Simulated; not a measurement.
## WF4: a two-dimensional sheet

The structure comes from a generated guess, relaxed at this level; another structure or a mixture of phases may lie lower.

The calculation used an electronic-structure code, DFT PBE, scalar-relativistic, plane waves, PAW. Settings: cutoff 420 eV, Γ-centred mesh 8×8×1 on the computed 5-atom cell, Gaussian smearing of 0.02 eV; collinear spin from starting moments 1.2 0.0 0.0 0.0 0.0 μB.

The sheet is periodic along a and b; c holds vacuum.

```
CELL_PARAMETERS angstrom
3.49088 0.00000 0.00000
0.00000 3.49088 0.00000
0.00000 0.00000 28.42558
ATOMIC_POSITIONS crystal
W 0.50000 0.50000 0.28144
F 0.00000 0.50000 0.32212
F 0.50000 0.00000 0.24076
F 0.00000 0.50000 0.24076
F 0.50000 0.00000 0.32212
```

The zero of energy is the elements' standard structures at the same level (F₂ as a molecule); no fitted shifts are applied.

| Quantity | Value |
| --- | --- |
| Layer group | p4/mmm (No. 61) |
| In-plane cell | a = 3.491 Å, b = 3.491 Å, γ = 90.0° |
| Area per atom | 2.44 Å² |
| Thickness between the outermost nuclei | 2.31 Å |
| Formation energy | −2.188 eV/atom |
| Band gap over mesh and path | 0.87 eV |
| Net moment per atom | 0.40 μB |
| Moment by site | W 1.1 μB |
| Löwdin character of the top 1 eV of the valence band | W 5d 80 %, F 2p 17 % |
| Löwdin character of the lowest 1 eV of the conduction band | W 5d 85 %, F 2p 12 % |
| Bader charges (e) | W1 2.59, F2 -0.65, F3 -0.65, F4 -0.65, F5 -0.65 |

The last run used collinear spin, an 8×8×1 mesh for its 5-atom cell and Gaussian smearing of 0.02 eV. These runs have no spin–orbit coupling, which can matter for W. Kohn–Sham gaps at this level usually fall short of measured ones. Another magnetic order may lie lower. Site moments count only spheres around the atoms; the net moment includes the space between them.

Run time: one of the runs behind this (5 atoms in its input, 2 SCF iterations), took 1.7 min of wall time on one thread of Arm Neoverse V1, with a peak memory of 0.75 GiB. The command was `dft run input.yaml --threads 1 --pin off --max-ram 2048MiB --backend cpu --events-out ev --progress --plain --runs-dir out`. The host was shared, and the program was a development build.
